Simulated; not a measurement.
Input

```yaml
crystal:
  lattice:
    - [2.416452061, 0.0, 0.0]
    - [0.0, 2.416452061, 0.0]
    - [0.0, 0.0, 2.416452061]
  atoms:
    - { symbol: P, position: [0.0, 0.0, 0.0] }
hamiltonian:
  xc: pbesol
  pseudopotentials:
    kind: paw
    paw:
      P: "pseudopotentials/P.paw"
basis:
  ecutwfc: 420
  fft_grid_basis: typed
kpoints:
  mp_grid: { grid: [15, 15, 15], shift: [0, 0, 0] }
magnetization:
  spin_polarized: false
scf:
  occupations: { method: fermi_dirac, width: 0.1 }
  lower_state_search: "off"
output:
  stress: true
```

and its output:

```
Warning: the record states the generating functional pbe (its physics header spells it `PBE`), which answers neither for hamiltonian.xc's functional nor for the pbesol family's — results may be inconsistent (PPs are generated against a specific XC)
Engine: dft, x86_64-unknown-linux-gnu
Pseudopotentials: kind: paw
Pseudopotential: P, paw, valence charge 5, recommended cutoff 420 eV (normal) 
Functional definition: PBEsol
  exchange = pbesol_x
  correlation = pbesol_c
Crystal: 1 atoms, lattice volume = 14.110 Å³
Basis set: ecut = 420 eV, 257 PW (Γ)
Bands: 7, of which v1, the nominal top of the filled ones, is band 3 counted from 1 (2 counted from 0)
Symmetry: 48 space group operations
Space group: Pm-3m (ITA 221), of the structure as read, at distance tolerance 2.4e-5 Å
k-points: 120 of 3375
Non-local potential: P, projectors of the file, l = 0: 2, l = 1: 2, l = 2: 2
PAW form: soft (Blöchl's): semilocal exchange-correlation on the pseudo side does not see the compensation charge
PAW frozen core: P, regenerated for the run's functional, and the local potential with it (the file was generated under x = pbe(κ = 0.804, μ = 0.2195149727645171), c = pbe(β = 0.06672455060314922))
PAW one-centre angular grid: P, 110 points (default); XC on 64 Gauss nodes
Initial density: superposition of atomic densities (neutral atoms: chi_scale 0, normalization atom), corrected by the library's trained network
Initial wavefunctions: pseudopotential atomic-orbital guess
Functional: x = pbesol(κ = 0.804, μ = 0.12345679012345678), c = pbesol(β = 0.046)
SCF iter   1: F=—  HF=-740.060812 eV  |F-HF|=—  |Δ(HF+E_count)|=         —  Δρ=1.42e-3  dr2=9.28e-5  ethr=1.77e-3  ⟨swp⟩=6.0  Hψ=7744  notcnv=0
SCF iter   2: F=—  HF=-740.060834 eV  |F-HF|=—  |Δ(HF+E_count)|=   2.17e-5  Δρ=7.36e-4  dr2=3.11e-5  ethr=1.86e-6  ⟨swp⟩=2.1  Hψ=2036  notcnv=0
SCF iter   3: F=—  HF=-740.060853 eV  |F-HF|=—  |Δ(HF+E_count)|=   1.96e-5  Δρ=1.61e-4  dr2=3.61e-6  ethr=6.22e-7  ⟨swp⟩=2.2  Hψ=1104  notcnv=0
SCF iter   4: F=—  HF=-740.060852 eV  |F-HF|=—  |Δ(HF+E_count)|=   1.34e-6  Δρ=6.01e-5  dr2=5.80e-7  ethr=7.23e-8  ⟨swp⟩=1.5  Hψ=901  notcnv=0
iter 5 did not close the SCF: its close was put off for the readings that it lacked (scf_convergence_deferred on its scf_iter line)
SCF iter   5: F=-740.060852 eV  HF=-740.060852 eV  |F-HF|=4.55e-12  |Δ(HF+E_count)|=   2.86e-7  Δρ=1.27e-6  dr2=1.56e-10  ethr=1.16e-8  ⟨swp⟩=2.2  Hψ=1113  notcnv=0
SCF iter   6: F=-740.060852 eV  HF=-740.060852 eV  |F-HF|=6.33e-11  |Δ(HF+E_count)|=  1.05e-11  Δρ=8.11e-7  dr2=1.12e-10  ethr=3.12e-12  ⟨swp⟩=1.0  Hψ=2286  notcnv=0
SCF 1 converged in 6 iterations: F = -740.060852 eV  dr2 = 1.12e-10
SCF converged after 6 iterations
Free energy (F): -740.060852 eV
Harris-Foulkes:  -740.060852 eV  (|F-HF|=6.33e-11)
Internal energy: -740.047360 eV  (E = F + TS)
E sigma→0 (E₀):  -740.054106 eV
Entropy (-TS):   -0.013492 eV (-13.492 meV/atom)
Fermi energy:    11.535135 eV
--- Per-component energies (eV) ---
  E_band       = 22.956350
  E_kinetic    = 72.271121
  E_local      = -23.741783  (includes V_loc(G=0)·N_el)
  E_nonlocal   = 33.493425
  E_hartree    = 5.337227
  E_xc         = -62.105626
  E_vxc        = -62.187116  (∫ρ·V_xc dr)
  E_paw        = -554.004515  (= ΣΔE_a)
  E_vpaw       = -7.553709  (= ΣTr[D̂ρ^β])
  E_aug_tail   = 0.000003  (compensation charges beyond the density's cutoff)
  E_ewald      = -211.343308
  E_core_change = 0.046096  (= ΣΔE_core)
  E_smearing   = -0.013492  (= −TS)
  E_closure    = 0.000000  (closes the sum)
  Σ components = -740.060852   (vs F -740.060852, Δ=0.00e0)
--- Stress (GPa, compression-positive) ---
        0.981605      -0.000000       0.000000
       -0.000000       0.981605       0.000000
        0.000000       0.000000       0.981605
  P = ⅓ Tr σ = 0.9816 GPa (9.816 kbar)
```

Launched by

```sh
dft run input.yaml --threads 2 --pin off --max-ram 5120MiB --backend cpu --events-out ev --progress --plain --runs-dir out
```

On 2 threads of AMD EPYC 7R43 64-Core Processor (Zen 3) (shared host) this took about 0.6 s of wall time and 0.92 s of CPU time.
